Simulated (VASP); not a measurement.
# B16N17 in VASP: notebook, part 2 of 2

VASP 6.6.1. The steps go on from the part before.

## Step 3: Single point, PBEsol, collinear spin, typed start

Input file INCAR:

```
PREC     = Accurate       # precision mode
ENCUT    = 520            # plane-wave cutoff, eV
EDIFF    = 1E-6           # SCF threshold, eV
ISMEAR   = -1             # smearing method
SIGMA    = 0.02           # smearing width, eV
LREAL    = Auto         
LASPH    = True           # aspherical terms in the spheres
NELM     = 150            # most SCF steps
ALGO     = Normal         # electronic algorithm
ISIF     = 2              # what is computed and relaxed
LWAVE    = False          # write WAVECAR
LCHARG   = False          # write CHGCAR
ISPIN    = 2              # spin polarisation
MAGMOM   = 0 0 0 0 0 0 0 0 0 0 0 0 0 0 0 0 0 0 0 0 0 0 0 0 0 0 0 0 0 0 0 0 1 # initial moments
LORBIT   = 11             # projections on sites
GGA      = PS             # functional
NBANDS   = 92             # bands
```

Input file KPOINTS:

```
Automatic mesh
0
Gamma
  1 1 1
```

Input file POSCAR:

```
B16N17
1.0
   10.0400000000      0.0000000000      0.0000000000
   -5.0200000000      8.6948950000      0.0000000000
    0.0000000000      0.0000000000     13.0000000000
B N
16 17
Direct
    0.0000000000      0.0000000000      0.0769231000
    0.0000000000      0.2500000000      0.0769231000
    0.0000000000      0.5000000000      0.0769231000
    0.0000000000      0.7500000000      0.0769231000
    0.2500000000      0.0000000000      0.0769231000
    0.2500000000      0.2500000000      0.0769231000
    0.2500000000      0.5000000000      0.0769231000
    0.2500000000      0.7500000000      0.0769231000
    0.5000000000      0.0000000000      0.0769231000
    0.5000000000      0.2500000000      0.0769231000
    0.5000000000      0.5000000000      0.0769231000
    0.5000000000      0.7500000000      0.0769231000
    0.7500000000      0.0000000000      0.0769231000
    0.7500000000      0.2500000000      0.0769231000
    0.7500000000      0.5000000000      0.0769231000
    0.7500000000      0.7500000000      0.0769231000
    0.1666667000      0.0833333000      0.0769231000
    0.1666667000      0.3333333000      0.0769231000
    0.1666667000      0.5833333000      0.0769231000
    0.1666667000      0.8333333000      0.0769231000
    0.4166667000      0.0833333000      0.0769231000
    0.4166667000      0.3333333000      0.0769231000
    0.4166667000      0.5833333000      0.0769231000
    0.4166667000      0.8333333000      0.0769231000
    0.6666667000      0.0833333000      0.0769231000
    0.6666667000      0.3333333000      0.0769231000
    0.6666667000      0.5833333000      0.0769231000
    0.6666667000      0.8333333000      0.0769231000
    0.9166667000      0.0833333000      0.0769231000
    0.9166667000      0.3333333000      0.0769231000
    0.9166667000      0.5833333000      0.0769231000
    0.9166667000      0.8333333000      0.0769231000
    0.2455287000      0.2439840000      0.1984615000
```

Potentials or basis: VASP PAW PBE potentials, release 64 (B, N).

Run with:

```bash
$ cat potpaw_PBE.64/B/POTCAR potpaw_PBE.64/N/POTCAR > POTCAR
$ mpirun -np 1 vasp_gam > vasp.out
```

OUTCAR:

```text
PREC = Accurate
   ENCUT = 520
   EDIFF = 1E-6
   ISMEAR = -1
   LREAL = Auto
   LASPH = True
   NELM = 150
   ISIF = 2
   ISPIN = 2
   LORBIT = 11
   GGA = PS

 ion  position               nearest neighbor table
   1  0.000  0.000  0.077-  29 1.45  32 1.45  17 1.45
   2  0.000  0.250  0.077-  30 1.45  29 1.45  18 1.45
   3  0.000  0.500  0.077-  31 1.45  30 1.45  19 1.45
   4  0.000  0.750  0.077-  32 1.45  31 1.45  20 1.45
   5  0.250  0.000  0.077-  17 1.45  20 1.45  21 1.45
   6  0.250  0.250  0.077-  18 1.45  17 1.45  22 1.45  33 1.58
   7  0.250  0.500  0.077-  19 1.45  18 1.45  23 1.45
   8  0.250  0.750  0.077-  20 1.45  19 1.45  24 1.45
   9  0.500  0.000  0.077-  21 1.45  24 1.45  25 1.45
  10  0.500  0.250  0.077-  22 1.45  21 1.45  26 1.45
[... 461 lines left out ...]
      2.51000      0.00000      1.00000         0.026020     -0.120545      0.008285
      1.25500      2.17372      1.00000         0.011770      0.046606      1.101501
[... 25 lines left out ...]
      5.02000      7.24575      1.00000        -0.001150      0.034511      0.006677
      1.24031      2.12142      2.58000         0.035831      0.148823      3.764241
 -----------------------------------------------------------------------------------
    total drift:                               -0.000169     -0.000374     -0.012784

  FREE ENERGIE OF THE ION-ELECTRON SYSTEM (eV)
  ---------------------------------------------------
  free  energy   TOTEN  =      -294.3972316891 eV

  energy  without entropy=     -294.3972316891  energy(sigma->0) =     -294.39723169

 total charge

# of ion       s       p       d       tot
------------------------------------------
    1        0.735   1.424   0.000   2.160
    2        0.735   1.424   0.000   2.159
    3        0.736   1.422   0.000   2.158
    4        0.736   1.422   0.000   2.158
    5        0.735   1.425   0.000   2.160
    6        0.739   1.551   0.000   2.290
[... 25 lines left out ...]
   32        1.217   2.782   0.000   3.999
   33        1.358   2.093   0.000   3.451
--------------------------------------------------
tot         32.642  69.444   0.000 102.086

 magnetization (x)

# of ion       s       p       d       tot
------------------------------------------
    1        0.000   0.011   0.000   0.011
    2       -0.000   0.009   0.000   0.009
    3        0.000   0.003   0.000   0.004
    4        0.000   0.004   0.000   0.004
    5        0.000   0.011   0.000   0.011
    6       -0.005   0.018   0.000   0.013
[... 25 lines left out ...]
   32        0.000   0.002   0.000   0.002
   33        0.032   1.465   0.000   1.498
--------------------------------------------------
tot          0.065   2.004   0.000   2.069
```

OSZICAR:

```text
N       E                     dE             d eps       ncg     rms          rms(c)
DAV:   1     0.133793494224E+04    0.13379E+04   -0.60335E+04   392   0.120E+03
DAV:   2    -0.964068383594E+02   -0.14343E+04   -0.13693E+04   536   0.290E+02
[... 20 lines left out ...]
DAV:  23    -0.294397192560E+03   -0.91496E-04   -0.56487E-06   340   0.430E-03    0.987E-04
DAV:  24    -0.294397209207E+03   -0.16647E-04   -0.58102E-07   304   0.168E-03    0.572E-04
DAV:  25    -0.294397223799E+03   -0.14592E-04   -0.78477E-07   296   0.141E-03    0.295E-04
DAV:  26    -0.294397229592E+03   -0.57926E-05   -0.29681E-07   284   0.912E-04    0.221E-04
DAV:  27    -0.294397230955E+03   -0.13637E-05   -0.96113E-08   288   0.576E-04    0.128E-04
DAV:  28    -0.294397231689E+03   -0.73381E-06   -0.25608E-08   268   0.385E-04
   1 F= -.29439723E+03 E0= -.29439723E+03  d E =-.787864E-12  mag=     3.0000
```

Wall time 13 min (1 thread of Intel Xeon Platinum 8488C (Sapphire Rapids), shared host); peak memory 1.6 GiB.

Results:

```
Free energy                                           : -294.3972 eV
Largest force                                         : 3.767 eV/Å
Band gap on the k mesh                                : 1.14 eV, direct
Net moment                                            : 3.00 μB per cell
Site moments                                          : B +0.01, +0.00, -0.00; N +0.13, +0.00, +0.02, +0.01, +1.50 μB
Valence electrons inside the program's atomic spheres : B 2.16, 2.29; N 3.99, 4.00, 3.45
```

Forces in eV/Å, atoms in the order of the input:
```
B   -0.027 -0.123  0.007
B   -0.115  0.032  0.023
B   -0.011  0.008  0.014
B    0.001 -0.011  0.015
B    0.026 -0.121  0.008
B    0.012  0.047  1.102
B   -0.080  0.075  0.027
B   -0.020 -0.010  0.006
B    0.033 -0.021  0.017
B    0.110  0.029  0.029
B    0.077  0.074  0.032
B    0.000  0.038  0.016
B   -0.035 -0.021  0.017
B    0.000  0.019  0.006
B    0.012  0.008  0.014
B    0.020 -0.010  0.006
N    0.009 -1.796 -1.853
N   -1.392  0.832 -1.629
N    0.030 -0.015  0.004
N    0.001  0.033  0.007
N   -0.034  0.027 -0.021
N    1.342  0.794 -1.549
N    0.002 -0.040 -0.023
N    0.008  0.005 -0.009
N    0.000 -0.007 -0.009
N   -0.030 -0.022  0.001
N   -0.031 -0.014  0.003
N   -0.007  0.005 -0.009
N    0.036  0.026 -0.020
N    0.030 -0.021  0.002
N   -0.001 -0.004 -0.005
N   -0.001  0.035  0.007
N    0.036  0.149  3.764
```

Caveat: the PAW data sets were made with another functional, which shifts forces and pressure a little.

## Step 4: Single point, PBEsol, collinear spin, typed start

Input file INCAR:

```
PREC = Accurate ; ENCUT = 520
EDIFF = 1E-7 ; ISMEAR = -1
SIGMA = 0.02 ; LREAL = Auto
LASPH = True ; NELM = 150
ALGO = Normal ; ISIF = 2
LWAVE = False ; LCHARG = True
ISPIN = 2 ; MAGMOM = 0 0 0 0 0 0 0 0 0 0 0 0 0 0 0 0 0 0 0 0 0 0 0 0 0 0 0 0 0 0 0 0 1
LORBIT = 11 ; GGA = PS
LELF = True ; LVHAR = True
NBANDS = 92
```

KPOINTS is that of step 3.

Input file POSCAR:

```
B16N17
1.0
   10.0400000000      0.0000000000      0.0000000000
   -5.0200000000      8.6948950000      0.0000000000
    0.0000000000      0.0000000000     13.0000000000
B N
16 17
Direct
   -0.0102743509     -0.0032777854      0.0863538462
   -0.0023483799      0.2534705709      0.0658076923
    0.0070723873      0.4967742566      0.0788923077
    0.0030970286      0.7470705512      0.0802000000
    0.2528544154      0.0022426953      0.0760769231
    0.2608124498      0.2638559753      0.0749615385
    0.2611314150      0.5047329496      0.0672307692
    0.2650728718      0.7561218393      0.0684769231
    0.5077199355      0.0073721419      0.0510461538
    0.4905854500      0.2456728920      0.0771307692
    0.5136916323      0.4987179259      0.0853846154
    0.5065745031      0.7487266954      0.0686230769
    0.7497106832     -0.0023117013      0.0682846154
    0.7501079234      0.2513313847      0.0637615385
    0.7510120826      0.4886775516      0.0722230769
    0.7496027588      0.7393648802      0.0978923077
    0.1637606684      0.0826806994      0.0747307692
    0.1669187455      0.3372438655      0.0670923077
    0.1737780272      0.5852054568      0.0771769231
    0.1778699551      0.8343056472      0.0747384615
    0.4233007470      0.0862230079      0.0718153846
    0.4180647980      0.3379224246      0.0876769231
    0.4302886547      0.5917725286      0.0693538462
    0.4269084125      0.8332590560      0.0719461538
    0.6752588724      0.0815536013      0.0429384615
    0.6618487496      0.3230401287      0.0696153846
    0.6771811125      0.5773502728      0.0815923077
    0.6685343205      0.8231841788      0.0972307692
    0.9091709887      0.0827842084      0.0851384615
    0.9118084607      0.3332185150      0.0670000000
    0.9246311714      0.5759356496      0.0661846154
    0.9242943685      0.8346046732      0.0837076923
    0.1360192386      0.2595085967      0.2879769231
```

Potentials or basis: VASP PAW PBE potentials, release 64 (B, N).

Run with:

```bash
$ cat potpaw_PBE.64/B/POTCAR potpaw_PBE.64/N/POTCAR > POTCAR
$ mpirun -np 1 vasp_gam > vasp.out
```

OUTCAR:

```text
PREC = Accurate
   ENCUT = 520
   EDIFF = 1E-7
   ISMEAR = -1
   LREAL = Auto
   LASPH = True
   NELM = 150
   ISIF = 2
   ISPIN = 2
   LORBIT = 11
   GGA = PS

 ion  position               nearest neighbor table
   1  0.990  0.997  0.086-  32 1.42  29 1.45  17 1.52
   2  0.998  0.253  0.066-  30 1.44  18 1.47  29 1.51
   3  0.007  0.497  0.079-  31 1.41  30 1.44  19 1.45
   4  0.003  0.747  0.080-  32 1.45  31 1.50  20 1.52
   5  0.253  0.002  0.076-  20 1.46  17 1.47  21 1.48
   6  0.261  0.264  0.075-  22 1.38  18 1.46  17 1.58
[... 24 lines left out ...]
  31  0.925  0.576  0.066-   3 1.41   4 1.50  15 1.51
  32  0.924  0.835  0.084-   1 1.42   4 1.45  16 1.53
  33  0.136  0.260  0.288-

  LATTYP: Found a hexagonal cell.
 ALAT       =    10.0400000000
 C/A-ratio  =     1.2948207171

  Lattice vectors:

 A1 = (  10.0400000000,   0.0000000000,   0.0000000000)
 A2 = (  -5.0200000000,   8.6948950000,   0.0000000000)
 A3 = (   0.0000000000,   0.0000000000,  13.0000000000)

Analysis of symmetry for initial positions (statically):
=====================================================================
 Subroutine PRICEL returns:
 Original cell was already a primitive cell.

 Routine SETGRP: Setting up the symmetry group for a
 hexagonal supercell.

 Subroutine GETGRP returns: Found  1 space group operations
 (whereof  1 operations were pure point group operations)
 out of a pool of 24 trial point group operations.

The static configuration has the point symmetry C_1 .

Analysis of symmetry for dynamics (positions and initial velocities):
=====================================================================
 Subroutine PRICEL returns:
 Original cell was already a primitive cell.

 Routine SETGRP: Setting up the symmetry group for a
 hexagonal supercell.

 Subroutine GETGRP returns: Found  1 space group operations
[... 219 lines left out ...]
      5     -20.2181      1.00000
      6     -20.0003      1.00000
[... 70 lines left out ...]
     77       1.8371      0.00000
     78       2.0495      0.00000
 Fermi energy:        -3.8297613945

 spin component 2

 k-point     1 :       0.0000    0.0000    0.0000
  band No.  band energies     occupation
      1     -21.4878      1.00000
      2     -20.6417      1.00000
      3     -20.3909      1.00000
      4     -20.2824      1.00000
      5     -20.2090      1.00000
      6     -19.9974      1.00000
[... 70 lines left out ...]
     77       1.8450      0.00000
     78       2.0792      0.00000
 [bands above 78 left out]

------------------------ aborting loop because EDIFF is reached ----------------------------------------

  FORCE on cell =-STRESS in cart. coord.  units (eV):
  Direction    XX          YY          ZZ          XY          YZ          ZX
  --------------------------------------------------------------------------------------
  -------------------------------------------------------------------------------------
  Total       -7.1484969     -5.4439627     -3.0432595     -0.4304804      2.7791585      1.5564407
  in kB      -10.0921549     -7.6857157     -4.2964341     -0.6077467      3.9235798      2.1973627
  external PRESSURE =      -7.3581016 kB  Pullay stress =       0.0000000 kB

 VOLUME and BASIS-vectors are now :
 -----------------------------------------------------------------------------
  energy-cutoff  :      520.00
  volume of cell :     1134.86
      direct lattice vectors                 reciprocal lattice vectors
    10.040000000  0.000000000  0.000000000     0.099601594  0.057505007  0.000000000
    -5.020000000  8.694895000  0.000000000     0.000000000  0.115010014  0.000000000
     0.000000000  0.000000000 13.000000000     0.000000000  0.000000000  0.076923077

 POSITION                                       TOTAL-FORCE (eV/Angst)
 -----------------------------------------------------------------------------------
      4.93330      8.66640      1.12260         2.783342      1.757516     -0.730250
      8.74400      2.20390      0.85550         0.692263     -1.332357      1.245518
     -2.42280      4.31940      1.02560        -0.111367      0.957431     -1.481051
     -3.71920      6.49570      1.04260         1.924976      0.136963     -1.140613
      2.52740      0.01950      0.98900        -0.431693     -0.758926     -0.255665
      1.29400      2.29420      0.97450        -3.650718     -4.516040      0.071317
[... 25 lines left out ...]
      5.09020      7.25680      1.08820        -1.870108     -2.499487      1.272699
      0.06290      2.25640      3.74370         0.007717     -0.017897      0.010143
 -----------------------------------------------------------------------------------
    total drift:                                0.003256     -0.001738     -0.001230

  FREE ENERGIE OF THE ION-ELECTRON SYSTEM (eV)
  ---------------------------------------------------
  free  energy   TOTEN  =      -291.6227033682 eV

  energy  without entropy=     -291.6227033682  energy(sigma->0) =     -291.62270337

 total charge

# of ion       s       p       d       tot
------------------------------------------
    1        0.726   1.385   0.000   2.111
    2        0.718   1.357   0.000   2.075
    3        0.747   1.465   0.000   2.212
    4        0.706   1.319   0.000   2.026
    5        0.719   1.363   0.000   2.082
    6        0.730   1.385   0.000   2.115
[... 25 lines left out ...]
   32        1.215   2.755   0.000   3.971
   33        1.360   1.911   0.000   3.272
--------------------------------------------------
tot         32.566  68.668   0.000 101.235

 magnetization (x)

# of ion       s       p       d       tot
------------------------------------------
    1       -0.000  -0.000   0.000  -0.000
    2       -0.000   0.000   0.000   0.000
    3       -0.000   0.000   0.000   0.000
    4       -0.000  -0.000   0.000  -0.000
    5       -0.000   0.000   0.000   0.000
    6       -0.000  -0.001   0.000  -0.001
[... 25 lines left out ...]
   32        0.000  -0.000   0.000  -0.000
   33        0.035   1.883   0.000   1.918
--------------------------------------------------
tot          0.037   1.921   0.000   1.958
```

OSZICAR:

```text
N       E                     dE             d eps       ncg     rms          rms(c)
DAV:   1     0.132180502764E+04    0.13218E+04   -0.60152E+04   392   0.120E+03
DAV:   2    -0.909920375244E+02   -0.14128E+04   -0.13484E+04   536   0.288E+02
[... 22 lines left out ...]
DAV:  25    -0.291622700159E+03   -0.22923E-05   -0.52046E-08   336   0.622E-04    0.197E-04
DAV:  26    -0.291622702109E+03   -0.19495E-05   -0.81610E-08   324   0.551E-04    0.112E-04
DAV:  27    -0.291622702612E+03   -0.50309E-06   -0.90210E-09   304   0.315E-04    0.802E-05
DAV:  28    -0.291622702967E+03   -0.35511E-06   -0.37497E-09   304   0.205E-04    0.464E-05
DAV:  29    -0.291622703278E+03   -0.31127E-06    0.32552E-11   280   0.165E-04    0.213E-05
DAV:  30    -0.291622703368E+03   -0.89856E-07    0.53203E-09   296   0.104E-04
   1 F= -.29162270E+03 E0= -.29162270E+03  d E =-.151881E-10  mag=     3.0000
```

Run time: 15 min. Hardware: 1 thread of Intel Xeon Platinum 8488C (Sapphire Rapids), shared host; peak memory 1.5 GiB.

What came out:

```yaml
Free_energy: -291.6227 eV
Largest_force: 5.808 eV/Å
Band_gap_on_the_k_mesh: 2.58 eV, direct
Net_moment: 3.00 μB per cell
Site_moments: B -0.00, +0.00; N +0.01, +0.02, +0.00, -0.00, +1.92 μB
Valence_electrons_inside_the_program's_atomic_spheres: B 2.11, 2.08, 2.21, 2.03, 2.12, 2.17, 2.05, 2.19, 2.15, 2.29, 2.14, 2.22; N 3.87, 3.97, 3.96, 3.95, 4.02, 4.08, 3.99, 3.98, 4.05, 3.94, 4.04, 3.27
```

Forces on the atoms (eV/Å):
```
B    2.783  1.758 -0.730
B    0.692 -1.332  1.246
B   -0.111  0.957 -1.481
B    1.925  0.137 -1.141
B   -0.432 -0.759 -0.256
B   -3.651 -4.516  0.071
B   -1.183  0.326  0.621
B   -1.613 -1.864  1.190
B    1.213 -2.211  1.903
B    2.768  1.361 -0.099
B   -2.756  2.206 -1.145
B    0.980  1.933  1.973
B    0.415 -2.194  1.704
B    0.847 -2.511 -1.215
B    2.092  0.994  0.003
B    1.596  2.317 -1.764
N    0.580  1.768  0.558
N    1.066  0.164 -0.264
N    1.249  0.201 -0.469
N   -2.052  0.190  0.107
N   -1.682 -1.330 -0.644
N    1.989 -0.477 -0.115
N    0.644 -5.034  0.059
N   -0.513  2.729 -2.078
N   -2.694  0.867  0.441
N   -1.845  1.555  0.341
N   -1.068 -0.280  0.884
N   -0.819  2.552 -1.869
N    1.910  1.307 -0.944
N    2.479  0.187  0.450
N   -2.950  1.515  1.379
N   -1.870 -2.499  1.273
N    0.008 -0.018  0.010
```

Caveat: the PAW data sets were made with another functional, which shifts forces and pressure a little.
